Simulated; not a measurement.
# LaSb: the cost of one run

Method: DFT PBE, scalar-relativistic, plane waves, PAW.

42 further runs of the same task are left out: 42 set aside as unsound or not needed.

## Step 1: The starting structure

It takes space group Fm-3m (No. 225, cubic). Conventional cell: a = 6.550 Å, b = 6.550 Å, c = 6.550 Å, α = 90.00°, β = 90.00°, γ = 90.00°. Around La (site symmetry m-3m) lie 6 Sb at 3.28 Å. Sb (site symmetry m-3m) has 6 La at 3.28 Å as nearest neighbours.

As a file:

```cif
data_structure
_symmetry_space_group_name_H-M 'P 1'
_symmetry_Int_Tables_number 1
_cell_length_a 4.6316
_cell_length_b 4.6316
_cell_length_c 4.6316
_cell_angle_alpha 60.000
_cell_angle_beta 60.000
_cell_angle_gamma 60.000
_cell_volume 70.25
loop_
_atom_site_label
_atom_site_type_symbol
_atom_site_fract_x
_atom_site_fract_y
_atom_site_fract_z
_atom_site_occupancy
La1 La 0.50000 0.50000 0.50000 1
Sb1 Sb 0.00000 0.00000 0.00000 1
```

This cell was relaxed beforehand with the same method: volume 35.13 Å³/atom, gap on the mesh none (metal).

## Step 2: Plan of the line

The energy is mapped over volume and the cell's shape.

- volume per atom: 9 values from 32.32 to 37.94 Å³
- c/a of the conventional cell: 9 values from 0.834 to 1.200

Nothing else is relaxed (symmetry fixes all fractional coordinates). Energies count from the relaxed crystal. Points are written as (first, second).

## Step 3: The run at (32.32 Å³, 0.956)

The input, input.yaml:

```yaml
crystal:
  lattice:
    - [0.0, 3.2339511016, 3.0900402776]
    - [3.2339511016, 0.0, 3.0900402776]
    - [3.2339511016, 3.2339511016, 0.0]
  atoms:
    - { symbol: La, position: [0.5, 0.5, 0.5] }
    - { symbol: Sb, position: [0.0, 0.0, 0.0] }
basis:
  ecutwfc: 420
kpoints:
  mp_grid: { grid: [14, 14, 14] }
hamiltonian:
  xc: pbe
scf:
  occupations: { method: gaussian, width: 0.15 }
output:
  forces: true
  stress: true
  eigenvalues: true
```

The run is started by

```console
$ dft run input.yaml --threads 2 --pin off --max-ram 5120MiB --backend cpu --events-out ev --progress --plain --runs-dir out
```

**Question.** How long does this run take on 2 threads of Arm Neoverse V1, shared host, and how much memory does it need?

About 7.4 s, with a peak of 0.52 GiB.
